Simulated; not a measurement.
**GdIn (CsCl type): a single-point run**

Wanted: a converged single-point run for GdIn (CsCl type), and a check of what comes out. The structure is shown as the input types it.

Program: an electronic-structure code. Level of theory: DFT PBE+U, scalar-relativistic, plane waves, PAW. These are calculated values, not measurements.

**1. The system as given**

It takes space group Pm-3m (No. 221, cubic). Conventional cell: a = 3.830 Å, b = 3.830 Å, c = 3.830 Å, α = 90.00°, β = 90.00°, γ = 90.00°. Gd (site symmetry m-3m) is surrounded by 8 In at 3.32 Å. Around In (site symmetry m-3m) lie 8 Gd at 3.32 Å.

Structure file:

```xyz
2
Lattice="3.8300 0.0000 0.0000 0.0000 3.8300 0.0000 0.0000 0.0000 3.8300" Properties=species:S:1:pos:R:3 pbc="T T T"
Gd    0.0000    0.0000    0.0000
In    1.9150    1.9150    1.9150
```

**2. The run**

input.yaml reads:

```yaml
crystal:
  lattice:
    - [3.829998023, 0.0, 0.0]
    - [0.0, 3.829998023, 0.0]
    - [0.0, 0.0, 3.829998023]
  atoms:
    - { symbol: Gd, position: [0.0, 0.0, 0.0], spin: 7.0 }
    - { symbol: In, position: [0.5, 0.5, 0.5] }
basis:
  ecutwfc: "120 eV"
  ecutrho_ratio: 4
kpoints:
  mp_grid: { grid: [8, 8, 8] }
hamiltonian:
  xc: pbe
  hubbard: { sites: [{ species: Gd, l: f, u_eff: 5.0 }] }
scf:
  occupations: { method: gaussian, width: 0.05 }
  max_iter: 60
output:
  forces: true
  stress: true
magnetization:
  spin_polarized: true
```

On the command line:

```sh
> dft run input.yaml --threads 4 --pin off --max-ram 9216MiB --backend cpu --events-out ev --progress --plain --runs-dir out
```

What happens when this is run?

The program finished normally, with warnings (cutoff below recommended, filled band counts differ across k points, seeded moment not kept). It gives a pressure of -209 GPa, which is large.

In the input, basis.ecutwfc is 120 eV. The cutoff lies far under what these potentials need. The potentials' recommended cutoff is 420 eV.

The test: set basis.ecutwfc to 420.

Time and hardware: of two timed runs behind this (inputs of 2 atoms), the shorter took 1.9 s of wall time and the longer 8 s, on 4 threads of Intel Xeon Platinum 8488C (Sapphire Rapids). Of these: PBE+U single point, 1.9 s. The hosts were shared with other jobs. The program was a development build.
